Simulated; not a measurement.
All numbers below come from DFT PBE, scalar-relativistic, plane waves, PAW. Cutoff 420 eV, Γ-centred meshes of about 0.25 Å⁻¹ or finer for metals and 0.3 Å⁻¹ for insulators (2π included), Gaussian smearing. No spin polarisation.

Relaxed structures of Si₄IrPd, with energies over the first row. Coordination counts Si atoms around Ir and Pd (those within 1.25 times the shortest such distance or 1.15 times the sum of covalent radii).

```tsv
#	form	sites	V (Å³/atom)	coordination	ΔE (meV/atom)
1	P4/mmm	Si 4i; Pd 1d; Ir 1a	15.9	Pd 8, Ir 8	0
2	I4_1/amd	Si 16f; Pd 4b; Ir 4a	15.9	Pd 8, Ir 8	1
3	R-3m	Si 6c, 6c; Pd 3b; Ir 3a	15.9	Pd 8, Ir 8	5
```

A further structure, relaxed alike:

Space group I422 (No. 97). a = 5.732 Å, b = 5.732 Å, c = 5.383 Å, α = 90.00°, β = 90.00°, γ = 90.00°
```
atom  site  symmetry       x       y       z
  Si    8j       ..2  0.1470  0.6470  0.2500
  Pd    2b       422  0.0000  0.0000  0.5000
  Ir    2a       422  0.0000  0.0000  0.0000
```

Task: Where does it fall in the ranking, and at what energy?

Result: It is the highest, 131 meV/atom above row 1, with space group I422 (No. 97) and 14.7 Å³/atom. Counting Si atoms around Ir and Pd, this cell and row 1 both have Pd 8, Ir 8. This cell holds Si–Si pairs (shortest 2.38 Å); in row 1 the shortest Si–Si distance is 2.81 Å, near bonding range too. Si is surrounded by 1 Si at 2.38 Å, 2 Ir at 2.57 Å and 2 Pd at 2.57 Å; Pd has 8 Si at 2.57 Å and 2 Ir at 2.69 Å; around Ir lie 8 Si at 2.57 Å and 2 Pd at 2.69 Å.

The k mesh leaves some 4 meV/atom of noise in the energy of each metallic cell. Spin–orbit coupling, which can matter for Ir, is left out. Trial moments fell under 0.15 μB along the way in P4/mmm, I4_1/amd, R-3m and I422; another start might hold them. With atoms moved at random, row 1, row 2 and row 3 came back. The further cell had no clear such test and can be a saddle point.

Wall-clock times, where recorded: PBE single point (4 runs, 6 to 12 atoms), 6.3 to 24 s each on one thread; PBE cell relaxation (4 runs, 6 to 12 atoms), 31 to 70 s each on one thread; PBE phonon run, 2.3 min on 3 threads. They ran on Intel Xeon 6975P-C (Granite Rapids). Launch command of the longest: `dft run input.yaml --threads 3 --pin off --max-ram 7680MiB --backend cpu --events-out ev --progress --plain --runs-dir out`. This isn't a like-for-like benchmark. The hosts were shared with other jobs. The program was a development build.
